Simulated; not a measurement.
# LuN (rocksalt type): maximally localised Wannier functions

Aim: build maximally localised Wannier functions for LuN (rocksalt type) from several sets of trial orbitals, and check spreads and centres, and how well the models interpolate the bands. The runs, in order: PBE, anion s p, 6×6×6; PBE, anion s p, 4×4×4; PBE, anion s p, 8×8×8; PBE, anion p, 6×6×6; PBE, metal d and anion p, 6×6×6; PBE, metal d, 6×6×6; r2SCAN, anion s p, 6×6×6; r2SCAN, metal d and anion p, 6×6×6; HSE06, anion s p, 6×6×6; HSE06, metal d, 6×6×6 (level, trial orbitals, Wannier mesh).

Computed with an electronic-structure code (plane waves, PAW, unless a step's input says otherwise).

2 further runs of the same task are left out: 2 that didn't finish.

## 1. The structure to begin with

It takes space group Fm-3m (No. 225, cubic). Conventional cell: a = 4.738 Å, b = 4.738 Å, c = 4.738 Å, α = 90.00°, β = 90.00°, γ = 90.00°. Lu (site symmetry m-3m) has 6 N at 2.37 Å as nearest neighbours. Around N (site symmetry m-3m) lie 6 Lu at 2.37 Å.

As a file:

```
CELL_PARAMETERS angstrom
0.00000 2.36891 2.36891
2.36891 0.00000 2.36891
2.36891 2.36891 0.00000
ATOMIC_POSITIONS crystal
Lu 0.00000 0.00000 0.00000
N 0.50000 0.50000 0.50000
```

Cell and atoms come from an earlier r2SCAN relaxation. No run includes spin-orbit coupling, which matters for Lu.

## 2. PBE, anion s p, 6×6×6

input.yaml reads:

```yaml
crystal:
  lattice:
    - [0.0, 2.3689063958, 2.3689063958]
    - [2.3689063958, 0.0, 2.3689063958]
    - [2.3689063958, 2.3689063958, 0.0]
  atoms:
    - { symbol: Lu, position: [0.0, 0.0, 0.0] }
    - { symbol: "N", position: [0.5, 0.5, 0.5] }
kpoints:
  mp_grid: { grid: [8, 8, 8] }
  band_path:
    path:
      - [[0.0, 0.0, 0.0], [0.5, -7.151870601342e-34, 0.5], [0.625, 0.25, 0.625]]
      - [[0.375, 0.375, 0.75], [0.0, 0.0, 0.0], [0.5, 0.5, 0.5], [0.5, 0.25, 0.75], [0.5, -7.151870601342e-34, 0.5]]
    npoints: 10
hamiltonian:
  xc: pbe
scf:
  occupations: { method: fermi_dirac, width: 0.02 }
  n_extra_bands: 6
output:
  forces: false
  stress: false
  eigenvalues: true
  wannier:
    kmesh: [6, 6, 6]
    projections: [{ species: "N", l: s, shell: 2 }, { species: "N", l: p, shell: 2 }]
    minimise: true
    write_hr: true
    conv_tol: 1.0e-08
    max_iter: 3000
```

Run with:

```sh
dft run input.yaml --threads 4 --pin off --max-ram 3686MiB --backend cpu --events-out ev --progress --plain --runs-dir out
```

Standard output:

```text
Warning: RAYON_NUM_THREADS=4 ignored (pool sized by the plan → 4); use --threads N
Lu: projections on atomic orbitals take those of the free atom [Kr 4d10] 4f14 5s2 5p6 5d1 6s2, of charge +0.00 (hamiltonian.pseudopotentials.projection_atoms); the dataset's partial waves leave at most 5.1e-5 of an orbital's norm unspanned inside its sphere
scf.n_extra_bands = 6 over 15 filled bands (N_el = 30.0): the run solves 21 bands
Engine: dft, aarch64-unknown-linux-gnu
Pseudopotentials: kind: paw
Pseudopotential: Lu, paw, valence charge 25, recommended cutoff 420 eV (normal), Lu.paw
Pseudopotential: N, paw, valence charge 5, recommended cutoff 420 eV (normal), N.paw
Functional definition: PBE
  parameter kappa = 0.804
  parameter beta = 0.06672455060314922
  exchange = pbe_x(kappa = kappa, mu = beta*pi^2/3)
  correlation = pbe_c(beta = beta)
Crystal: 2 atoms, lattice volume = 26.587 Å³
Basis set: ecut = 420 eV, 531 PW (Γ)
Bands: 21, of which v1, the nominal top of the filled ones, is band 15 counted from 1 (14 counted from 0)
Symmetry: 48 space group operations
Space group: Fm-3m (ITA 225), of the structure as read, at distance tolerance 3.0e-5 Å
k-points: 29 of 512
Non-local potential: Lu, projectors of the file, l = 0: 3, l = 1: 2, l = 2: 2, l = 3: 3
Non-local potential: N, projectors of the file, l = 0: 2, l = 1: 2, l = 2: 1
PAW form: soft (Blöchl's): semilocal exchange-correlation on the pseudo side does not see the compensation charge
PAW one-centre angular grid: Lu, 590 points (default); XC on 64 Gauss nodes
PAW one-centre angular grid: N, 110 points (default); XC on 64 Gauss nodes
Initial density: superposition of atomic densities (neutral atoms: chi_scale 0, normalization atom), corrected by the library's trained network
Initial wavefunctions: pseudopotential atomic-orbital guess
Functional: x = pbe(κ = 0.804, μ = 0.2195149727645171), c = pbe(β = 0.06672455060314922)
SCF iter   1: F=—  HF=-15119.947365 eV  |F-HF|=—  |Δ(HF+E_count)|=         —  Δρ=6.77e-4  dr2=5.44e-5  ethr=1.77e-3  ⟨swp⟩=5.6  Hψ=3460  notcnv=0
preconditioner: auto → none  [insulator: Δε(μ)=0.150 eV  Ē_g=15.794 eV  σ=0.020 eV  W_gap=0.95  n_scr=14 (ndim 8)  ℏωp=38.1 eV  f_vac=0.000  D(μ)=0.03/eV (n_scr^D=0)  ε∞_Penn≈6.8]
SCF iter   2: F=—  HF=-15119.945227 eV  |F-HF|=—  |Δ(HF+E_count)|=   2.14e-3  Δρ=2.66e-4  dr2=8.02e-6  ethr=1.81e-7  ⟨swp⟩=4.6  Hψ=2227  notcnv=0  defer=29
SCF iter   3: F=—  HF=-15119.945195 eV  |F-HF|=—  |Δ(HF+E_count)|=   3.26e-5  Δρ=2.33e-4  dr2=4.95e-6  ethr=2.67e-8  ⟨swp⟩=3.2  Hψ=1329  notcnv=0  defer=29
SCF iter   4: F=—  HF=-15119.945197 eV  |F-HF|=—  |Δ(HF+E_count)|=   2.45e-6  Δρ=1.17e-4  dr2=9.39e-7  ethr=1.65e-8  ⟨swp⟩=3.1  Hψ=1216  notcnv=0  defer=29
SCF iter   5: F=—  HF=-15119.945200 eV  |F-HF|=—  |Δ(HF+E_count)|=   2.78e-6  Δρ=4.00e-5  dr2=1.50e-7  ethr=3.13e-9  ⟨swp⟩=2.3  Hψ=1007  notcnv=0  defer=29
SCF iter   6: F=-15119.945199 eV  HF=-15119.945199 eV  |F-HF|=8.97e-10  |Δ(HF+E_count)|=   6.33e-7  Δρ=4.68e-6  dr2=9.90e-10  ethr=3.33e-10  ⟨swp⟩=9.2  Hψ=3205  notcnv=0
SCF 1 converged in 6 iterations: F = -15119.945199 eV  dr2 = 9.90e-10
NSCF: frozen V_eff on 62 k-points
NSCF: frozen V_eff on 19 k-points
the Wannier pass solved 19 of the 216 points of its mesh, and has the states at the others by symmetry: states obtained by the crystal's operations at points that were solved too leave a residual of 5.06e-13 eV (read by the count's bands and the next), within 4.17e-6 eV
SCF converged after 6 iterations
Free energy (F): -15119.945199 eV
Harris-Foulkes:  -15119.945199 eV  (|F-HF|=8.97e-10)
Internal energy: -15119.945150 eV  (E = F + TS)
E sigma→0 (E₀):  -15119.945175 eV
Entropy (-TS):   -0.000050 eV (-0.025 meV/atom)
Fermi energy:    16.956630 eV
--- Per-component energies (eV) ---
  E_band       = 162.462683
  E_kinetic    = 553.755429
  E_local      = -6130.736047  (includes V_loc(G=0)·N_el)
  E_nonlocal   = 619.501303
  E_hartree    = 2562.288420
  E_xc         = -281.334499
  E_vxc        = -338.773676  (∫ρ·V_xc dr)
  E_paw        = -7500.612249  (= ΣΔE_a)
  E_vpaw       = 334.139901  (= ΣTr[D̂ρ^β])
  E_aug_tail   = 0.000108  (compensation charges beyond the density's cutoff)
  E_ewald      = -4942.807614
  E_smearing   = -0.000050  (= −TS)
  E_closure    = 0.000000  (closes the sum)
  Σ components = -15119.945199   (vs F -15119.945199, Δ=0.00e0)
--- Band table (eV; the first three rows and the last of 29) ---
  k-point 0: bands = ["-37.5395", "-7.9946", "-7.9946", "-7.9946", "2.9127", "13.4144", "13.4144", "13.4144", "13.6142", "13.7979", "13.7979", "13.7979", "17.0325", "17.0325", "17.0325", "20.2114", "20.2114", "20.2114", "20.4920", "22.5024", "22.5024"]
  k-point 1: bands = ["-37.5322", "-8.1374", "-8.0058", "-8.0058", "3.2025", "13.3400", "13.4309", "13.4309", "13.6241", "13.7794", "13.7794", "13.7986", "15.9669", "16.4521", "16.4521", "20.3134", "20.6556", "20.6556", "21.5591", "23.3541", "23.3541"]
  k-point 2: bands = ["-37.5145", "-8.4617", "-8.0327", "-8.0327", "3.9167", "12.9891", "13.4892", "13.4892", "13.6497", "13.7400", "13.7400", "13.8001", "14.4947", "15.4283", "15.4283", "20.7540", "21.7765", "21.7765", "23.3145", "25.2187", "25.2187"]
  k-point 28: bands = ["-37.4729", "-8.4922", "-8.4922", "-8.3136", "4.2794", "13.2902", "13.6332", "13.6332", "13.7314", "13.7314", "13.7519", "13.7890", "14.5626", "14.7388", "14.7388", "21.2338", "21.2338", "25.2436", "25.8804", "26.0648", "29.1177"]
Wannier search: line search 1 of at most 3000: gauge-dependent spread (as the search counts it) 1.4377079 Å², largest recent change 4.3e-2 Å² and fall left 8.2e-5 Å² against conv_tol 1.0e-8 Å², 0 stops escaped
```

Wall time 2.1 s (4 threads of Arm Neoverse N1, shared host); peak memory 0.28 GiB.

wannier.win names the bands that the functions span: 5, combinations of 6-15 (counted from 1; 15 are filled by count, though the bands overlap). Combinations are drawn from entangled bands, so such a model needn't follow any one band.

The head of wannier.spreads.toml:

```toml
omega_i_ang2 = 9.34502382629637
omega_d_ang2 = 0.0016592444758707194
omega_od_ang2 = 0.8780215662311222
omega_total_ang2 = 10.224704637003363
least_projectability = 0.7146530349229469
b_vectors_match_mmn = true
n_iter = 35
converged = true
rejected_fitted_steps = 0
```

The functions (centres in Å, on-site energies from the highest level of the last filled band):

```
n      x      y      z  spread (Å²)  on-site (eV)  nearest atoms  distance (Å)
1  2.128  2.609  2.609        2.556        -5.078             N2          0.42
2  2.609  2.128  2.609        2.556        -5.078             N2          0.42
3  2.128  2.128  2.128        2.556        -5.078             N2          0.42
4  2.609  2.609  2.128        2.556        -5.078             N2          0.42
```

The largest hoppings ⟨m, 0|H|n, R⟩, one of each Hermitian pair (signs follow the phases of the functions):

```
m  n       R  distance (Å)  t (eV)
3  4   0 0 0          0.68  -2.542
2  3   0 0 0          0.68  -2.542
2  4   0 0 0          0.68  -2.542
1  3   0 0 0          0.68  -2.542
1  4   0 0 0          0.68  -2.542
1  2   0 0 0          0.68  -2.542
4  3   0 0 1          2.67  -0.290
2  4  0 1 -1          2.67  -0.290
```

Interpolated bands at the corners of the path, eV from the highest level of the last filled band:

```
point      e1     e2     e3     e4
    Γ  -14.12  -0.01  -0.01  -0.01
    X  -13.23  -2.43  -0.66  -0.66
    U  -12.79  -3.13  -2.41  -1.66
    K  -12.79  -3.13  -2.41  -1.66
    Γ  -14.12  -0.01  -0.01  -0.01
    L  -12.01  -5.34  -2.84  -2.84
    W  -12.75  -2.72  -2.42  -2.32
    X  -13.23  -2.43  -0.66  -0.66
```

Along the path each interpolated band stays within 0.01, 0.34, 0.20, 0.10 eV of the nearest computed level, from the lowest band up.

## 3. PBE, anion s p, 4×4×4

input.yaml, as its differences from that of step 2:

```diff
@@ -25,3 +25,3 @@
   wannier:
-    kmesh: [6, 6, 6]
+    kmesh: [4, 4, 4]
     projections: [{ species: "N", l: s, shell: 2 }, { species: "N", l: p, shell: 2 }]
```

Run with:

```sh
dft run input.yaml --threads 4 --pin off --max-ram 3686MiB --backend cpu --events-out ev --progress --plain --runs-dir out
```

Standard output, cut to the lines that bear on the results:

```text
Warning: RAYON_NUM_THREADS=4 ignored (pool sized by the plan → 4); use --threads N
Lu: projections on atomic orbitals take those of the free atom [Kr 4d10] 4f14 5s2 5p6 5d1 6s2, of charge +0.00 (hamiltonian.pseudopotentials.projection_atoms); the dataset's partial waves leave at most 5.1e-5 of an orbital's norm unspanned inside its sphere
scf.n_extra_bands = 6 over 15 filled bands (N_el = 30.0): the run solves 21 bands
[...]
[... 1 set-up line as earlier in the session ...]
[...]
SCF converged after 6 iterations
Free energy (F): -15119.945199 eV
[...]
E sigma→0 (E₀):  -15119.945175 eV
Entropy (-TS):   -0.000050 eV (-0.025 meV/atom)
Fermi energy:    16.956630 eV
[...]
--- Band table (eV; the first three rows and the last of 29) ---
[... band rows left out ...]
[...]
Wannier search: line search 1 of at most 3000: gauge-dependent spread (as the search counts it) 1.2824091 Å², largest recent change 2.7e-2 Å² and fall left 1.3e-4 Å² against conv_tol 1.0e-8 Å², 0 stops escaped
```

Run time: 1.7 s. Hardware: 4 threads of Arm Neoverse N1, shared host; peak memory 0.26 GiB.

wannier.win names the bands that the functions span: 5, combinations of 6-15 (counted from 1; 15 are filled by count, though the bands overlap). Combinations are drawn from entangled bands, so such a model needn't follow any one band.

The head of wannier.spreads.toml:

```toml
omega_i_ang2 = 7.0371144496050455
omega_d_ang2 = 0.0021291328834412045
omega_od_ang2 = 0.7568374223020479
omega_total_ang2 = 7.796081004790534
least_projectability = 0.7571058308853511
b_vectors_match_mmn = true
n_iter = 29
converged = true
rejected_fitted_steps = 0
```

The functions (centres in Å, on-site energies from the highest level of the last filled band):

```
n      x      y      z  spread (Å²)  on-site (eV)  nearest atoms  distance (Å)
1  2.118  2.118  2.619        1.949        -5.078             N2          0.43
2  2.619  2.619  2.619        1.949        -5.078             N2          0.43
3  2.619  2.118  2.118        1.949        -5.078             N2          0.43
4  2.118  2.619  2.118        1.949        -5.078             N2          0.43
```

Along the path each interpolated band stays within 0.04, 0.48, 0.22, 0.25 eV of the nearest computed level, from the lowest band up.

## 4. PBE, anion s p, 8×8×8

input.yaml, as its differences from that of step 3:

```diff
@@ -25,3 +25,3 @@
   wannier:
-    kmesh: [4, 4, 4]
+    kmesh: [8, 8, 8]
     projections: [{ species: "N", l: s, shell: 2 }, { species: "N", l: p, shell: 2 }]
@@ -31 +31,5 @@
     max_iter: 3000
+  write_density: true
+  write_potential: true
+  elf: true
+  volumetric_format: npy
```

Run with:

```sh
dft run input.yaml --threads 4 --pin off --max-ram 3686MiB --backend cpu --events-out ev --progress --plain --runs-dir out
```

Standard output, cut to the lines that bear on the results:

```text
Warning: RAYON_NUM_THREADS=4 ignored (pool sized by the plan → 4); use --threads N
Lu: projections on atomic orbitals take those of the free atom [Kr 4d10] 4f14 5s2 5p6 5d1 6s2, of charge +0.00 (hamiltonian.pseudopotentials.projection_atoms); the dataset's partial waves leave at most 5.1e-5 of an orbital's norm unspanned inside its sphere
scf.n_extra_bands = 6 over 15 filled bands (N_el = 30.0): the run solves 21 bands
[...]
[... 1 set-up line as earlier in the session ...]
[...]
SCF converged after 6 iterations
Free energy (F): -15119.945199 eV
[...]
E sigma→0 (E₀):  -15119.945175 eV
Entropy (-TS):   -0.000050 eV (-0.025 meV/atom)
Fermi energy:    16.956630 eV
[...]
--- Band table (eV; the first three rows and the last of 29) ---
[... band rows left out ...]
[...]
Wannier search: line search 1 of at most 3000: gauge-dependent spread (as the search counts it) 1.4748354 Å², largest recent change 4.9e-2 Å² and fall left 7.4e-5 Å² against conv_tol 1.0e-8 Å², 0 stops escaped
```

Run time: 3.1 s. Hardware: 4 threads of Arm Neoverse N1, shared host; peak memory 0.34 GiB.

wannier.win names the bands that the functions span: 5, combinations of 6-15 (counted from 1; 15 are filled by count, though the bands overlap). Combinations are drawn from entangled bands, so such a model needn't follow any one band.

The head of wannier.spreads.toml:

```toml
omega_i_ang2 = 10.649995633478255
omega_d_ang2 = 0.0013997943862533954
omega_od_ang2 = 0.9212497212800643
omega_total_ang2 = 11.572645149144574
least_projectability = 0.6974970104160548
b_vectors_match_mmn = true
n_iter = 73
converged = true
rejected_fitted_steps = 1
```

The functions (centres in Å, on-site energies from the highest level of the last filled band):

```
n      x      y      z  spread (Å²)  on-site (eV)  nearest atoms  distance (Å)
1  2.605  2.605  2.133        2.893        -5.074             N2          0.41
2  2.605  2.133  2.605        2.893        -5.074             N2          0.41
3  2.133  2.605  2.605        2.893        -5.074             N2          0.41
4  2.133  2.133  2.133        2.893        -5.074             N2          0.41
```

Along the path each interpolated band stays within 0.01, 0.41, 0.09, 0.05 eV of the nearest computed level, from the lowest band up.

## 5. PBE, anion p, 6×6×6

input.yaml, as its differences from that of step 4:

```diff
@@ -25,4 +25,4 @@
   wannier:
-    kmesh: [8, 8, 8]
-    projections: [{ species: "N", l: s, shell: 2 }, { species: "N", l: p, shell: 2 }]
+    kmesh: [6, 6, 6]
+    projections: [{ species: "N", l: p, shell: 2 }]
     minimise: true
@@ -31,5 +31 @@
     max_iter: 3000
-  write_density: true
-  write_potential: true
-  elf: true
-  volumetric_format: npy
```

Run with:

```sh
dft run input.yaml --threads 4 --pin off --max-ram 3686MiB --backend cpu --events-out ev --progress --plain --runs-dir out
```

Standard output, cut to the lines that bear on the results:

```text
Warning: RAYON_NUM_THREADS=4 ignored (pool sized by the plan → 4); use --threads N
Lu: projections on atomic orbitals take those of the free atom [Kr 4d10] 4f14 5s2 5p6 5d1 6s2, of charge +0.00 (hamiltonian.pseudopotentials.projection_atoms); the dataset's partial waves leave at most 5.1e-5 of an orbital's norm unspanned inside its sphere
scf.n_extra_bands = 6 over 15 filled bands (N_el = 30.0): the run solves 21 bands
[...]
[... 1 set-up line as earlier in the session ...]
[...]
SCF converged after 6 iterations
Free energy (F): -15119.945199 eV
[...]
E sigma→0 (E₀):  -15119.945175 eV
Entropy (-TS):   -0.000050 eV (-0.025 meV/atom)
Fermi energy:    16.956630 eV
[...]
--- Band table (eV; the first three rows and the last of 29) ---
[... band rows left out ...]
[...]
Wannier search: line search 1 of at most 3000: gauge-dependent spread (as the search counts it) 0.2510498 Å², largest recent change 1.6e-2 Å² and fall left 1.9e-5 Å² against conv_tol 1.0e-8 Å², 0 stops escaped
```

Wall time 2 s (4 threads of Arm Neoverse N1, shared host); peak memory 0.28 GiB.

wannier.win, as written (k points left out):

```
! dft wannier90 interface
! projections by site (counted from 0) and shell: 1 2P
! states of the run's bands (counted from 1): combinations of 6-15
! their least projectability: 0.7140
num_bands = 3
num_wann  = 3
num_iter  = 2000
conv_tol = 1e-8
conv_window = 5
guiding_centres = true
write_hr = true

begin unit_cell_cart
Ang
  0.0  2.3689063958  2.3689063958
  2.3689063958  0.0  2.3689063958
  2.3689063958  2.3689063958  0.0
end unit_cell_cart

begin atoms_frac
Lu  0.0  0.0  0.0
N  0.5  0.5  0.5
end atoms_frac

mp_grid = 6 6 6
```

wannier.win names the bands that the functions span: combinations of 6-15 (counted from 1; 15 are filled by count, though the bands overlap). Combinations are drawn from entangled bands, so such a model needn't follow any one band.

The head of wannier.spreads.toml:

```toml
omega_i_ang2 = 9.656973979332786
omega_d_ang2 = 0.00000000000000000000008125230406387033
omega_od_ang2 = 0.21384225184262384
omega_total_ang2 = 9.87081623117541
least_projectability = 0.7140234819399485
b_vectors_match_mmn = true
n_iter = 34
converged = true
rejected_fitted_steps = 1
```

The functions (centres in Å, on-site energies from the highest level of the last filled band):

```
n      x      y      z  spread (Å²)  on-site (eV)  nearest atoms  distance (Å)
1  2.369  2.369  2.369        3.290        -2.524             N2          0.00
2  2.369  2.369  2.369        3.290        -2.524             N2          0.00
3  2.369  2.369  2.369        3.290        -2.524             N2          0.00
```

The largest hoppings ⟨m, 0|H|n, R⟩, one of each Hermitian pair (signs follow the phases of the functions):

```
m  n        R  distance (Å)  t (eV)
3  3    0 1 0          3.35   0.355
1  1    1 0 0          3.35   0.355
2  2    0 0 1          3.35   0.355
3  3  1 -1 -1          4.74   0.265
1  1   1 -1 1          4.74   0.265
2  2   1 -1 1          4.74   0.265
3  3   1 1 -1          4.74   0.265
1  1   1 1 -1          4.74   0.265
2  2  1 -1 -1          4.74   0.265
3  1   1 -1 0          3.35   0.242
1  3   1 -1 0          3.35   0.242
2  3   0 1 -1          3.35   0.242
3  2   0 1 -1          3.35   0.242
2  1   1 0 -1          3.35  -0.242
```

Interpolated bands at the corners of the path, eV from the highest level of the last filled band:

```
point     e1     e2     e3
    Γ  -0.01  -0.01  -0.01
    X  -2.43  -0.66  -0.66
    U  -3.14  -2.41  -1.66
    K  -3.14  -2.41  -1.66
    Γ  -0.01  -0.01  -0.01
    L  -5.34  -2.84  -2.84
    W  -2.72  -2.37  -2.37
    X  -2.43  -0.66  -0.66
```

Along the path each interpolated band stays within 0.35, 0.20, 0.11 eV of the nearest computed level, from the lowest band up.

(Continued in part 2 of 3.)
